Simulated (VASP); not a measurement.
VASP 6.6.1 run: YP

INCAR

```
SIGMA = 0.02
EDIFF = 1E-5
LWAVE = .FALSE.
PREC = Accurate
ENCUT = 600
LCHARG = .FALSE.
LASPH = .TRUE.
LREAL = .FALSE.
IBRION = 2
NELMIN = 8
ISMEAR = -1
NSW = 40
NBANDS = 15
GGA = PE
EDIFFG = -5E-3
ISIF = 3
NELM = 120
```

KPOINTS

```
KPOINTS created by Atomic Simulation Environment
0
Gamma
6 6 6
0 0 0
```

POSCAR

```
Y  P
 1.0000000000000000
     0.0000000000000000    3.0844890000000000    3.0844890000000000
     3.0844890000000000    0.0000000000000000    3.0844890000000000
     3.0844890000000000    3.0844890000000000    0.0000000000000000
 Y   P
   1   1
Cartesian
  0.0000000000000000  0.0000000000000000  0.0000000000000000
  3.0844890000000000  3.0844890000000000  3.0844890000000000
```

The recommended PBE PAW datasets give the neutral cell 16 valence electrons.

Command

```
mpirun -np 1 vasp_std
```

OSZICAR

```
N       E                     dE             d eps       ncg     rms          rms(c)
DAV:   1     0.470326339127E+02    0.47033E+02   -0.79272E+03   480   0.107E+03
DAV:   2    -0.129936156668E+02   -0.60026E+02   -0.56389E+02   620   0.195E+02
DAV:   3    -0.160975094567E+02   -0.31039E+01   -0.30802E+01   732   0.322E+01
DAV:   4    -0.161609422156E+02   -0.63433E-01   -0.63403E-01   602   0.489E+00
DAV:   5    -0.161619842708E+02   -0.10421E-02   -0.10420E-02   706   0.544E-01    0.176E+01
DAV:   6    -0.145481792719E+02    0.16138E+01   -0.21185E+00   523   0.781E+00    0.160E+01
DAV:   7    -0.144704487854E+02    0.77730E-01   -0.38386E-01   668   0.355E+00    0.912E+00
DAV:   8    -0.144735714491E+02   -0.31227E-02   -0.12876E-01   564   0.166E+00    0.730E-01
DAV:   9    -0.144666907748E+02    0.68807E-02   -0.50043E-02   545   0.127E+00    0.551E-01
DAV:  10    -0.144631648361E+02    0.35259E-02   -0.18737E-02   525   0.922E-01    0.298E-01
...
       N       E                     dE             d eps       ncg     rms          rms(c)
DAV:   1    -0.151264407959E+02   -0.28901E-04   -0.49913E-04   727   0.156E-01    0.401E-02
DAV:   2    -0.151264198061E+02    0.20990E-04   -0.45427E-05   592   0.489E-02    0.237E-02
DAV:   3    -0.151264128959E+02    0.69102E-05   -0.33841E-05   652   0.307E-02    0.206E-02
DAV:   4    -0.151264148530E+02   -0.19571E-05   -0.27856E-06   240   0.127E-02    0.642E-03
DAV:   5    -0.151264154102E+02   -0.55724E-06   -0.12628E-06   240   0.606E-03    0.759E-04
DAV:   6    -0.151264155399E+02   -0.12966E-06   -0.77263E-07   240   0.453E-03    0.127E-03
DAV:   7    -0.151264156764E+02   -0.13653E-06   -0.27584E-07   240   0.228E-03    0.841E-04
DAV:   8    -0.151264157758E+02   -0.99323E-07   -0.10744E-07   240   0.160E-03
  16 F= -.15126416E+02 E0= -.15126401E+02  d E =-.261074E-03
```

From OUTCAR

```
k-points           NKPTS =     16   k-points in BZ     NKDIM =     16   number of bands    NBANDS=     15

   NELECT =      16.0000    total number of electrons

   dimension x,y,z NGX =    36 NGY =   36 NGZ =   36
   dimension x,y,z NGXF=    72 NGYF=   72 NGZF=   72

  energy-cutoff  :      600.00
  volume of cell :       45.63
      direct lattice vectors                 reciprocal lattice vectors
     0.000000000  2.836156376  2.836156376    -0.176294934  0.176294934  0.176294934
     2.836156376  0.000000000  2.836156376     0.176294934 -0.176294934  0.176294934
     2.836156376  2.836156376  0.000000000     0.176294934  0.176294934 -0.176294934

 k-points in reciprocal lattice and weights: KPOINTS created by Atomic Simulation Env
   0.00000000  0.00000000  0.00000000       0.005
   0.16666667  0.00000000  0.00000000       0.037
   0.33333333  0.00000000  0.00000000       0.037
   0.50000000  0.00000000  0.00000000       0.019
   0.16666667  0.16666667  0.00000000       0.028
   0.33333333  0.16666667  0.00000000       0.111
   0.50000000  0.16666667  0.00000000       0.111
  -0.33333333  0.16666667  0.00000000       0.111
   ...

 E-fermi :   4.2548

 k-point     1 :       0.0000    0.0000    0.0000
  band No.  band energies     occupation
      1     -37.6585      2.00000
      2     -17.5787      2.00000
      3     -17.5787      2.00000
      4     -17.5787      2.00000
      5      -5.9175      2.00000
      6       4.8414      0.00000
      7       4.8414      0.00000
      8       4.8414      0.00000
      9       5.9542      0.00000
     10       5.9542      0.00000
     11       5.9542      0.00000
     12       6.6556      0.00000
     13       6.6556      0.00000
     14       8.8813      0.00000
     15      12.7144      0.00000

 k-point     2 :       0.1667    0.0000    0.0000
  band No.  band energies     occupation
      1     -37.6542      2.00000
      2     -17.6453      2.00000
      3     -17.5849      2.00000
      4     -17.5849      2.00000
      5      -5.5851      2.00000
      6       3.1358      2.00000
      7       3.7878      2.00000
      8       3.7878      2.00000
      9       6.4546      0.00000
     10       6.4546      0.00000
     11       6.4775      0.00000
     12       8.1686      0.00000
     13       8.1686      0.00000
     14      10.2347      0.00000
     15      13.6392      0.00000

 k-point     3 :       0.3333    0.0000    0.0000
  band No.  band energies     occupation
      1     -37.6456      2.00000
      2     -17.7743      2.00000
      3     -17.5974      2.00000
      4     -17.5974      2.00000
      5      -4.7948      2.00000
      6       1.1263      2.00000
      7       2.7922      2.00000
      8       2.7922      2.00000
      9       7.1661      0.00000
     10       7.6179      0.00000
     11       7.6179      0.00000
     12      10.5910      0.00000
     13      10.5910      0.00000
     14      10.7458      0.00000
     15      13.8218      0.00000

 ...

  Total       -0.0016395     -0.0016395     -0.0016395     -0.0000000     -0.0000000      0.0000000
  in kB       -0.0575705     -0.0575705     -0.0575705     -0.0000000     -0.0000000      0.0000000
  external PRESSURE =      -0.0575705 kB  Pullay stress =       0.0000000 kB

 POSITION                                       TOTAL-FORCE (eV/Angst)
 -----------------------------------------------------------------------------------
      0.00000      0.00000      0.00000         0.000000      0.000000      0.000000
      2.83616      2.83616      2.83616        -0.000000     -0.000000     -0.000000
 -----------------------------------------------------------------------------------
    total drift:                                0.000000      0.000000      0.000000

  FREE ENERGIE OF THE ION-ELECTRON SYSTEM (eV)
  ---------------------------------------------------
  free  energy   TOTEN  =       -15.1264157758 eV

  energy  without entropy=      -15.1263856497  energy(sigma->0) =      -15.12640071
```

```csv
ionic step,ΔE (meV/atom),volume (Å³),largest force (eV/Å),pressure (GPa),electronic steps
1,0.0,58.69,0.000,-13.19,15
2,-238.4,40.46,0.000,12.45,10
3,-332.4,45.65,0.000,0.08,9
4,-332.2,45.89,0.000,-0.49,8
5,-332.2,45.87,0.000,-0.47,8
6,-332.3,45.84,0.000,-0.40,8
7,-332.3,45.83,0.000,-0.40,8
10,-332.3,45.82,0.000,-0.37,8
11,-332.3,45.80,0.000,-0.33,8
12,-332.3,45.77,0.000,-0.26,8
13,-332.4,45.69,0.000,-0.13,8
14,-332.4,45.55,0.000,0.32,8
15,-332.4,45.65,0.000,-0.05,8
16,-332.4,45.63,0.000,-0.01,8
```

It converged. Results: relaxed cell vector lengths 4.011, 4.011, 4.011 Å; relaxed cell volume 45.63 Å³.

 The volume moved far on the plane waves of the start cell, so a restart from CONTCAR is due.

On sound settings the PBE relaxation ends at 45.63 Å³.

The run took about 3.4 min on one core of a shared host (Intel Xeon Platinum 8488C) and held 0.24 GiB at most.
